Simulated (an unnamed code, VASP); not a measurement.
**Two plane-wave programs on Fe**

INCAR

```
PREC = Accurate ; ENCUT = 520
EDIFF = 1E-7 ; ISMEAR = -1
SIGMA = 0.1 ; LREAL = F
LASPH = T ; NELM = 60
ALGO = Normal ; ISIF = 2
LWAVE = F ; LCHARG = F
GGA = B5 ; ALDAX = 1.0
AGGAX = 1.0 ; AGGAC = 1.0
ALDAC = 0.0 ; NBANDS = 10
```

File KPOINTS:

```
regular mesh
0
Gamma
  15 15 15
```

The input POSCAR:

```
Fe
1.0
    2.3616687626      0.0000000000      0.0000000000
    0.0000000000      2.3616687626      0.0000000000
    0.0000000000      0.0000000000      2.3616687626
Fe
1
Direct
    0.0000000000      0.0000000000      0.0000000000
```

Input for the unnamed code:

```yaml
crystal:
  lattice:
    - [2.3616687626, 0.0, 0.0]
    - [0.0, 2.3616687626, 0.0]
    - [0.0, 0.0, 2.3616687626]
  atoms:
    - { symbol: Fe, position: [0.0, 0.0, 0.0] }
hamiltonian:
  xc: blyp
  pseudopotentials:
    kind: paw
    paw:
      Fe: "pseudopotentials/Fe.paw"
basis:
  ecutwfc: 420
  fft_grid_basis: typed
kpoints:
  mp_grid: { grid: [15, 15, 15], shift: [0, 0, 0] }
magnetization:
  spin_polarized: false
scf:
  occupations: { method: fermi_dirac, width: 0.1 }
  lower_state_search: "off"
output:
  stress: true
```

Alike in both runs: task single point; functional BLYP; k mesh 15 × 15 × 15; occupations fermi-dirac, width 0.1 eV; no spin polarisation.

|  | VASP | unnamed code |
| --- | --- | --- |
| version | VASP 6.6.1 | unnamed code |
| potentials or method | VASP PAW PBE potentials, release 64 (Fe) | plane waves (420 eV) with PAW, scalar-relativistic |
| plane-wave cutoff (eV) | 520 | 420 |
| valence electrons in the cell | 8 | 16 |

|  | VASP | unnamed code | unnamed code less VASP |
| --- | --- | --- | --- |
| pressure (GPa) | -11.9 | -11.8 | +0.11 |

With one functional, cell and mesh, what is left measures potentials, basis and numerics. The two sets of potentials don't hold the same shells in valence.

Caveats: the PAW data sets were made with another functional, which shifts forces and pressure a little (VASP); the run has no spin polarisation. Spin polarisation is off, so any magnetic state and its effect on volume and gap are missing.

Time and hardware:

|  | unnamed code | VASP |
| --- | --- | --- |
| wall time | 0.57 s | not given |
| run on | 2 threads | 1 core |
| processor | AMD EPYC 9R14 (Zen 4) | Intel Xeon 6975P-C (Granite Rapids) |
| launch command | `dft run input.yaml --threads 2 --pin off --max-ram 5120MiB --backend cpu --events-out ev --progress --plain --runs-dir out` | `mpirun -np 1 vasp_std > vasp.out` |

Each run was timed once on a shared host, so it is rough. A run may also have computed things that aren't shown. The unnamed code was a development build. These times show the scale of the cost.
